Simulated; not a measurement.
**Thickness series of a Cu/hBN/Cu junction**

Aim: the conductance of Cu/hBN/Cu junctions as the barrier thickens. Both electrodes are Cu fcc(111); the barrier is hBN sheets (three sheets in the relaxed core). In the first transport cell, after relaxation, the nearest pair of electrode and barrier is Cu–N at 2.96 Å, along the normal, too long for a bond, at the lower face and Cu–N at 2.94 Å, along the normal, too long for a bond, at the upper one. A gap without bonds adds to the barrier. All share a net of side 2.567 Å, which strains the lower electrode by +0.0 % and the barrier by +2.3 %, against typed lattice constants near PBE's. The first steps treat the bulk electrodes alone.

Program: an electronic-structure code. Level of theory: PBE+D3(BJ) DFT, plane waves, PAW files, in the first sound run; inputs show where later runs differ. Results are calculated unless marked as measured.

## (1) The structure

Symmetry: Fm-3m, No. 225, cubic system. The conventional cell has a = 3.630 Å, b = 3.630 Å, c = 3.630 Å, α = 90.00°, β = 90.00°, γ = 90.00°. Nearest to Cu lie 12 Cu at 2.57 Å.

## (2) The strained electrode

The electrode is held to the junction's net and relaxed along the normal; its spacing is used for the ideal lead layers.

File input.yaml:

```yaml
crystal:
  lattice:
    - [2.567, 0.0, 0.0]
    - [-1.2835, 2.2230872115, 0.0]
    - [0.0, 0.0, 6.2869974147]
  atoms:
    - { symbol: Cu, position: [0.0, 0.0, 0.0] }
    - { symbol: Cu, position: [0.3333333333, 0.6666666667, 0.3333333333] }
    - { symbol: Cu, position: [0.6666666667, 0.3333333333, 0.6666666667] }
kpoints:
  mp_grid: { grid: [18, 18, 5] }
scf:
  occupations: { method: fermi_dirac, width: 0.1 }
  max_iter: 150
hamiltonian:
  xc: pbe
  dispersion: d3bj
relax:
  f_tol: 0.01
  max_steps: 40
  cell: { fix: [a, b, angles] }
```

Run with:

```sh
dft run input.yaml --threads 4 --pin off --max-ram 12288MiB --backend cpu --events-out ev --progress --plain --runs-dir out
```

Numbers of over 12 decimals in the logs are rounded to 6 here.

Output:

```text
Engine: dft, aarch64-unknown-linux-gnu
Pseudopotentials: kind: paw
Pseudopotential: Cu, paw, valence charge 19, recommended cutoff 420 eV (normal), Cu.paw
Functional definition: PBE
  parameter kappa = 0.804
  parameter beta = 0.066725
  exchange = pbe_x(kappa = kappa, mu = beta*pi^2/3)
  correlation = pbe_c(beta = beta)
Crystal: 3 atoms, lattice volume = 35.878 Å³
Basis set: ecut = 420 eV, 723 PW (Γ), exchange–correlation on 36×36×90 points (8 copies of the dense FFT grid, shifted against one another)
Bands: 35, of which v1, the nominal top of the filled ones, is band 29 counted from 1 (28 counted from 0)
Symmetry: 36 space group operations
Space group: R-3m (ITA 166), of the structure as read, at distance tolerance 3.3e-5 Å
k-points: 165 of 1620
Non-local potential: Cu, projectors of the file, l = 0: 3, l = 1: 2, l = 2: 3, l = 3: 1
PAW form: soft (Blöchl's): semilocal exchange-correlation on the pseudo side does not see the compensation charge
PAW one-centre angular grid: Cu, 590 points (default); XC on 64 Gauss nodes
Initial density: superposition of atomic densities (neutral atoms: chi_scale 0, normalization atom), corrected by the library's trained network
Initial wavefunctions: pseudopotential atomic-orbital guess
Functional: x = pbe(κ = 0.804, μ = 0.219515), c = pbe(β = 0.066725)
SCF iter   1: F=—  HF=-19877.264535 eV  |F-HF|=—  |Δ(HF+E_count)|=         —  Δρ=7.40e-4  dr2=5.03e-5  ethr=1.77e-3  ⟨swp⟩=5.1  Hψ=18777  notcnv=0  defer=60
preconditioner: auto → Kerker (q_TF=auto, 2.947 Å⁻¹)  [metal: Δε(μ)=0.026 eV  Ē_g=11.183 eV  σ=0.100 eV  W_gap=0.06  n_scr=10 (ndim 8)  ℏωp=35.6 eV  f_vac=0.000  D(μ)=0.91/eV (n_scr^D=4)]
SCF iter   2: F=—  HF=-19877.264941 eV  |F-HF|=—  |Δ(HF+E_count)|=   4.05e-4  Δρ=4.70e-4  dr2=2.92e-5  ethr=8.82e-8  ⟨swp⟩=3.1  Hψ=15104  notcnv=0  defer=62
SCF iter   3: F=—  HF=-19877.264988 eV  |F-HF|=—  |Δ(HF+E_count)|=   4.76e-5  Δρ=1.78e-4  dr2=3.69e-6  ethr=5.11e-8  ⟨swp⟩=2.0  Hψ=8313  notcnv=0  defer=62
SCF iter   4: F=—  HF=-19877.264990 eV  |F-HF|=—  |Δ(HF+E_count)|=   1.35e-6  Δρ=4.95e-5  dr2=5.03e-7  ethr=6.47e-9  ⟨swp⟩=2.1  Hψ=8509  notcnv=0  defer=62
iter 5 did not close the SCF: its close was put off for the readings that it lacked (scf_convergence_deferred on its scf_iter line)
SCF iter   5: F=-19877.264990 eV  HF=-19877.264990 eV  |F-HF|=8.11e-10  |Δ(HF+E_count)|=   2.88e-7  Δρ=1.40e-5  dr2=4.79e-8  ethr=8.83e-10  ⟨swp⟩=2.0  Hψ=8146  notcnv=0  defer=62
SCF iter   6: F=-19877.264990 eV  HF=-19877.264990 eV  |F-HF|=1.27e-10  |Δ(HF+E_count)|=   1.95e-8  Δρ=3.15e-6  dr2=2.46e-9  ethr=8.40e-11  ⟨swp⟩=2.3  Hψ=17912  notcnv=0
SCF 1 converged in 6 iterations: F = -19877.264990 eV  dr2 = 2.46e-9
  greatest PAW one-centre occupation: 1.000 electrons in one spin orbital (limit 2), on the Cu atom at site 2 (counted from 0), in its partial waves of l = 0
relax step   1: F+E_penalty+E_count = -19877.26499011 eV  Δ(F+E_penalty+E_count) = +0.000e0 eV  max|allowed force component| = 6.879e-27 eV/Å  Δτ_max = 0.0000 Å  P = -8.027 GPa  Ω = 35.878 Å³  fix = [a, b, alpha, beta, gamma]  reactions: a -7.967, b -7.967 GPa  (6 SCF iters, dr2 threshold 1.00e-7 eV, accepted)
Crystal: 3 atoms, lattice volume = 35.374 Å³
Basis set: ecut = 420 eV, 711 PW (Γ), exchange–correlation on 36×36×90 points (8 copies of the dense FFT grid, shifted against one another)
Initial density: handed on by an earlier stage of this run
Initial wavefunctions: those handed on with the density
iter 1 solved again at ethr=1.12e-5 eV; its pass at ethr=3.10e-3 eV (dr2=6.39e-3 eV) is discarded
SCF iter   1: F=—  HF=-19877.287151 eV  |F-HF|=—  |Δ(HF+E_count)|=         —  Δρ=5.39e-3  dr2=6.45e-3  ethr=1.12e-5  ⟨swp⟩=1.1  Hψ=24571  notcnv=0
preconditioner: auto → Kerker (q_TF=auto, 2.954 Å⁻¹)  [metal: Δε(μ)=0.025 eV  Ē_g=11.261 eV  σ=0.100 eV  W_gap=0.06  n_scr=10 (ndim 8)  ℏωp=35.9 eV  f_vac=0.000  D(μ)=0.89/eV (n_scr^D=4)]
SCF iter   2: F=—  HF=-19877.285960 eV  |F-HF|=—  |Δ(HF+E_count)|=   1.19e-3  Δρ=1.28e-3  dr2=4.66e-4  ethr=1.12e-5  ⟨swp⟩=2.2  Hψ=7712  notcnv=0
SCF iter   3: F=—  HF=-19877.285763 eV  |F-HF|=—  |Δ(HF+E_count)|=   1.97e-4  Δρ=8.27e-4  dr2=2.03e-4  ethr=8.17e-7  ⟨swp⟩=2.3  Hψ=8232  notcnv=0
SCF iter   4: F=—  HF=-19877.285744 eV  |F-HF|=—  |Δ(HF+E_count)|=   1.91e-5  Δρ=1.87e-4  dr2=5.55e-6  ethr=3.57e-7  ⟨swp⟩=2.1  Hψ=7474  notcnv=0
iter 5 did not close the SCF: its close was put off for the readings that it lacked (scf_convergence_deferred on its scf_iter line)
SCF iter   5: F=-19877.285754 eV  HF=-19877.285754 eV  |F-HF|=7.98e-8  |Δ(HF+E_count)|=   1.06e-5  Δρ=3.61e-5  dr2=2.81e-7  ethr=9.73e-9  ⟨swp⟩=2.0  Hψ=10499  notcnv=0
SCF iter   6: F=-19877.285754 eV  HF=-19877.285754 eV  |F-HF|=8.37e-11  |Δ(HF+E_count)|=   9.84e-8  Δρ=1.05e-5  dr2=3.20e-8  ethr=4.93e-10  ⟨swp⟩=2.6  Hψ=17437  notcnv=0
SCF 2 converged in 6 iterations: F = -19877.285754 eV  dr2 = 3.20e-8
relax step   2: F+E_penalty+E_count = -19877.28575421 eV  Δ(F+E_penalty+E_count) = -2.076e-2 eV  max|allowed force component| = 7.309e-27 eV/Å  Δτ_max = 0.0000 Å  P = -6.182 GPa  Ω = 35.374 Å³  energy of the carried Pulay correction = +3.842e-4 eV  fix = [a, b, alpha, beta, gamma]  reactions: a -6.895, b -6.895 GPa  (6 SCF iters, dr2 threshold 3.00e-7 eV, accepted)
Crystal: 3 atoms, lattice volume = 34.667 Å³
Basis set: ecut = 420 eV, 687 PW (Γ), exchange–correlation on 36×36×90 points (8 copies of the dense FFT grid, shifted against one another)
iter 1 solved again at ethr=2.15e-5 eV; its pass at ethr=3.10e-3 eV (dr2=1.22e-2 eV) is discarded
SCF iter   1: F=—  HF=-19877.298314 eV  |F-HF|=—  |Δ(HF+E_count)|=         —  Δρ=7.60e-3  dr2=1.25e-2  ethr=2.15e-5  ⟨swp⟩=1.8  Hψ=26631  notcnv=0
preconditioner: auto → Kerker (q_TF=auto, 2.964 Å⁻¹)  [metal: Δε(μ)=0.038 eV  Ē_g=11.405 eV  σ=0.100 eV  W_gap=0.09  n_scr=10 (ndim 8)  ℏωp=36.2 eV  f_vac=0.000  D(μ)=0.83/eV (n_scr^D=4)]
SCF iter   2: F=—  HF=-19877.295964 eV  |F-HF|=—  |Δ(HF+E_count)|=   2.35e-3  Δρ=1.77e-3  dr2=8.70e-4  ethr=2.15e-5  ⟨swp⟩=2.1  Hψ=7848  notcnv=0
SCF iter   3: F=—  HF=-19877.295571 eV  |F-HF|=—  |Δ(HF+E_count)|=   3.93e-4  Δρ=1.20e-3  dr2=4.14e-4  ethr=1.53e-6  ⟨swp⟩=2.3  Hψ=8619  notcnv=0
SCF iter   4: F=—  HF=-19877.295507 eV  |F-HF|=—  |Δ(HF+E_count)|=   6.37e-5  Δρ=2.57e-4  dr2=1.02e-5  ethr=7.26e-7  ⟨swp⟩=2.0  Hψ=7537  notcnv=0
SCF iter   5: F=—  HF=-19877.295538 eV  |F-HF|=—  |Δ(HF+E_count)|=   3.02e-5  Δρ=5.04e-5  dr2=4.49e-7  ethr=1.78e-8  ⟨swp⟩=2.0  Hψ=10499  notcnv=0
SCF iter   6: F=-19877.295538 eV  HF=-19877.295538 eV  |F-HF|=2.58e-9  |Δ(HF+E_count)|=   2.12e-7  Δρ=1.50e-5  dr2=6.33e-8  ethr=5.26e-10  ⟨swp⟩=3.9  Hψ=17752  notcnv=0
SCF 3 converged in 6 iterations: F = -19877.295538 eV  dr2 = 6.33e-8
relax step   3: F+E_penalty+E_count = -19877.29553791 eV  Δ(F+E_penalty+E_count) = -9.784e-3 eV  max|allowed force component| = 5.007e-27 eV/Å  Δτ_max = 0.0000 Å  P = -3.173 GPa  Ω = 34.667 Å³  energy of the carried Pulay correction = +9.327e-4 eV  fix = [a, b, alpha, beta, gamma]  reactions: a -5.118, b -5.118 GPa  (6 SCF iters, dr2 threshold 3.00e-7 eV, accepted)
[...]
relax step   4: F+E_penalty+E_count = -19877.29565751 eV  Δ(F+E_penalty+E_count) = -1.196e-4 eV  max|allowed force component| = 2.128e-27 eV/Å  Δτ_max = 0.0000 Å  P = -3.598 GPa  Ω = 34.760 Å³  energy of the carried Pulay correction = +8.601e-4 eV  fix = [a, b, alpha, beta, gamma]  reactions: a -5.371, b -5.371 GPa  (6 SCF iters, dr2 threshold 3.00e-7 eV, accepted)
[...]
relax step   5: F+E_penalty+E_count = -19877.29566341 eV  Δ(F+E_penalty+E_count) = -5.894e-6 eV  max|allowed force component| = 4.075e-28 eV/Å  Δτ_max = 0.0000 Å  P = -3.570 GPa  Ω = 34.754 Å³  energy of the carried Pulay correction = +8.649e-4 eV  fix = [a, b, alpha, beta, gamma]  reactions: a -5.354, b -5.354 GPa  (6 SCF iters, dr2 threshold 6.70e-9 eV, accepted)
[...]
relax step   6: F+E_penalty+E_count = -19877.29455263 eV  Δ(F+E_penalty+E_count) = +1.111e-3 eV  max|allowed force component| = 9.910e-29 eV/Å  Δτ_max = 0.0000 Å  P = -3.532 GPa  Ω = 34.754 Å³  fix = [a, b, alpha, beta, gamma]  reactions: a -5.330, b -5.330 GPa  stress off target by 6.26e-2 GPa on what of the cell is left free  SCF on the basis re-selected at this cell (its energy is not comparable with the rows above)  (6 SCF iters)
[...]
relax step   7: F+E_penalty+E_count = -19877.29454741 eV  Δ(F+E_penalty+E_count) = +5.224e-6 eV  max|allowed force component| = 2.360e-28 eV/Å  Δτ_max = 0.0000 Å  P = -3.567 GPa  Ω = 34.761 Å³  energy of the carried Pulay correction = -6.715e-6 eV  fix = [a, b, alpha, beta, gamma]  reactions: a -5.350, b -5.350 GPa  (6 SCF iters, dr2 threshold 9.80e-9 eV, accepted)
iter 1 solved again at ethr=8.55e-10 eV; its pass at ethr=3.10e-3 eV (dr2=4.87e-7 eV) is discarded
SCF iter   1: F=—  HF=-19877.294549 eV  |F-HF|=—  |Δ(HF+E_count)|=         —  Δρ=1.05e-6  dr2=8.53e-11  ethr=8.55e-10  ⟨swp⟩=4.2  Hψ=39353  notcnv=0
SCF iter   2: F=—  HF=-19877.294557 eV  |F-HF|=—  |Δ(HF+E_count)|=   7.81e-6  Δρ=7.95e-7  dr2=9.11e-11  ethr=1.00e-12  ⟨swp⟩=2.1  Hψ=10628  notcnv=0
iter 3 did not close the SCF: its close was put off for the readings that it lacked (scf_convergence_deferred on its scf_iter line)
SCF iter   3: F=-19877.294557 eV  HF=-19877.294557 eV  |F-HF|=3.64e-12  |Δ(HF+E_count)|=  3.64e-12  Δρ=1.42e-7  dr2=4.06e-12  ethr=1.00e-12  ⟨swp⟩=1.0  Hψ=5775  notcnv=0
iter 4 did not close the SCF: its close was put off for the readings that it lacked (scf_convergence_deferred on its scf_iter line)
SCF iter   4: F=-19877.294557 eV  HF=-19877.294557 eV  |F-HF|=3.64e-12  |Δ(HF+E_count)|=  3.64e-12  Δρ=3.62e-8  dr2=2.37e-13  ethr=1.00e-12  ⟨swp⟩=1.0  Hψ=5775  notcnv=0
iter 5 did not close the SCF: its close was put off for the readings that it lacked (scf_convergence_deferred on its scf_iter line)
SCF iter   5: F=-19877.294557 eV  HF=-19877.294557 eV  |F-HF|=3.64e-12  |Δ(HF+E_count)|=    0.00e0  Δρ=2.53e-8  dr2=7.66e-14  ethr=1.00e-12  ⟨swp⟩=1.0  Hψ=5775  notcnv=0
iter 6 did not close the SCF: its close was put off for the readings that it lacked (scf_convergence_deferred on its scf_iter line)
SCF iter   6: F=-19877.294557 eV  HF=-19877.294557 eV  |F-HF|=0.00e0  |Δ(HF+E_count)|=    0.00e0  Δρ=1.16e-8  dr2=2.78e-14  ethr=1.00e-12  ⟨swp⟩=1.0  Hψ=5778  notcnv=0
SCF iter   7: F=-19877.294557 eV  HF=-19877.294557 eV  |F-HF|=0.00e0  |Δ(HF+E_count)|=    0.00e0  Δρ=5.50e-9  dr2=6.88e-15  ethr=1.00e-12  ⟨swp⟩=2.2  Hψ=17256  notcnv=0
SCF 8 converged in 7 iterations: F = -19877.294557 eV  dr2 = 6.88e-15
relax step   8: F+E_penalty+E_count = -19877.29455718 eV  Δ(F+E_penalty+E_count) = -9.776e-6 eV  max|allowed force component| = 1.116e-28 eV/Å  Δτ_max = 0.0000 Å  P = -3.567 GPa  Ω = 34.761 Å³  fix = [a, b, alpha, beta, gamma]  reactions: a -5.351, b -5.351 GPa  stress off target by 9.08e-4 GPa on what of the cell is left free  SCF on the basis re-selected at this cell (its energy is not comparable with the rows above)  (7 SCF iters)
basis re-selected at this cell: Δ(F+E_penalty+E_count) = -9.776e-6 eV, ΔP = -0.001 GPa vs the last step (what re-selecting the basis moved, of the pressure what is left beyond the Pulay correction that the steps carried, after the strain that the cell walked since its last selection, with what the two solves' SCF thresholds leave and, on support functions, any second-order correction that the steps lacked; it is no m [...]
SCF converged after 7 iterations
Free energy (F): -19877.294557 eV
Harris-Foulkes:  -19877.294557 eV  (|F-HF|=0.00e0)
Internal energy: -19877.266490 eV  (E = F + TS)
E sigma→0 (E₀):  -19877.280523 eV
Entropy (-TS):   -0.028067 eV (-9.356 meV/atom)
Fermi energy:    17.217276 eV
--- Per-component energies (eV) ---
  E_band       = -1057.455735
  E_kinetic    = 900.654775
  E_local      = -12047.706752  (includes V_loc(G=0)·N_el)
  E_nonlocal   = 1168.514866
  E_hartree    = 5311.092755
  E_xc         = -269.320613
  E_vxc        = -347.602525  (∫ρ·V_xc dr)
  E_paw        = -4987.568693  (= ΣΔE_a)
  E_vpaw       = -1353.502388  (= ΣTr[D̂ρ^β])
  E_aug_tail   = 0.000791  (compensation charges beyond the density's cutoff)
  E_ewald      = -9951.149118
  E_disp       = -1.784500  (pairwise vdW)
  E_smearing   = -0.028067  (= −TS)
  E_closure    = 0.000000  (closes the sum)
  Σ components = -19877.294557   (vs F -19877.294557, Δ=0.00e0)
--- Forces (eV/Å), atoms counted from 1 ---
  atom   1  Cu     0.00000000    -0.00000000     0.00000000
  atom   2  Cu    -0.00000000     0.00000000     0.00000000
  atom   3  Cu     0.00000000    -0.00000000    -0.00000000
  max |Σ_I F_I| component: 2.37e-28 eV/Å
--- Stress (GPa, compression-positive) ---
       -5.350536       0.000000      -0.000000
       -0.000000      -5.350536       0.000000
       -0.000000       0.000000      -0.000908
  P = ⅓ Tr σ = -3.5673 GPa (-35.673 kbar)
--- Relaxed structure (6 steps of the walk, 6 accepted, 2 SCFs on fresh bases) ---
  F+E_penalty+E_count = -19877.29455718 eV   max|allowed force component| = 1.116e-28 eV/Å   (the final SCF, on the basis selected at the relaxed cell)
  cell:  # Å, volume = 34.7614 Å³
    - [2.567000, 0, 0]
    - [-1.283500, 2.223087, 0]
    - [0, 0, 6.091370]
  atoms:
    - { symbol: Cu, position: [0, 0, 0] }
    - { symbol: Cu, position: [0.333333, 0.666667, 0.333333] }
    - { symbol: Cu, position: [0.666667, 0.333333, 0.666667] }
```

Wall time 18 s (4 threads of Arm Neoverse V1, shared host); peak memory 0.46 GiB; 66 s of CPU time.

The steps of the relaxation:

```tsv
step	energy less that of the first step (eV)	largest force component (eV/Å)	pressure (GPa)	volume (Å³)
1	0.0000	0.0000	-8.03	35.88
2	-0.0208	0.0000	-6.18	35.37
3	-0.0305	0.0000	-3.17	34.67
4	-0.0307	0.0000	-3.60	34.76
5	-0.0307	0.0000	-3.57	34.75
6*	-0.0296	0.0000	-3.53	34.75
7	-0.0296	0.0000	-3.57	34.76
8*	-0.0296	0.0000	-3.57	34.76
```

Relaxation steps marked * repeat the geometry before them on a plane-wave basis chosen anew for their cell, so energy and pressure can jump there.

Forces are held to the 36 operations that the run works with; a distortion that breaks them can't arise in this run.

```tsv
cell as run	before	after	change
a (Å)	2.567	2.567	-0.0 %
b (Å)	2.567	2.567	-0.0 %
c (Å)	6.287	6.091	-3.1 %
volume (Å³/atom)	11.96	11.59	-3.1 %
```

The relaxed structure:

```cif
data_structure
_symmetry_space_group_name_H-M 'P 1'
_symmetry_Int_Tables_number 1
_cell_length_a 2.5670
_cell_length_b 2.5670
_cell_length_c 6.0914
_cell_angle_alpha 90.000
_cell_angle_beta 90.000
_cell_angle_gamma 120.000
_cell_volume 34.76
loop_
_atom_site_label
_atom_site_type_symbol
_atom_site_fract_x
_atom_site_fract_y
_atom_site_fract_z
_atom_site_occupancy
Cu1 Cu 0.00000 0.00000 0.00000 1
Cu2 Cu 0.33333 0.66667 0.33333 1
Cu3 Cu 0.66667 0.33333 0.66667 1
```

Numbers from this step:

```
free energy  : -19877.2946 eV
Fermi energy : 17.22 eV
pressure     : -3.567 GPa
```

(Continued in part 2 of 6.)

[Logs are printed without paths, hosts, clocks, repeated set-up lines and the standing remarks that a program may print on its own settings, such as how far it seeks lower states.]

[Hosts, paths, dates, database ids (printed as entryN), source tags and the programs' standing remarks are cut or masked in the printed files.]
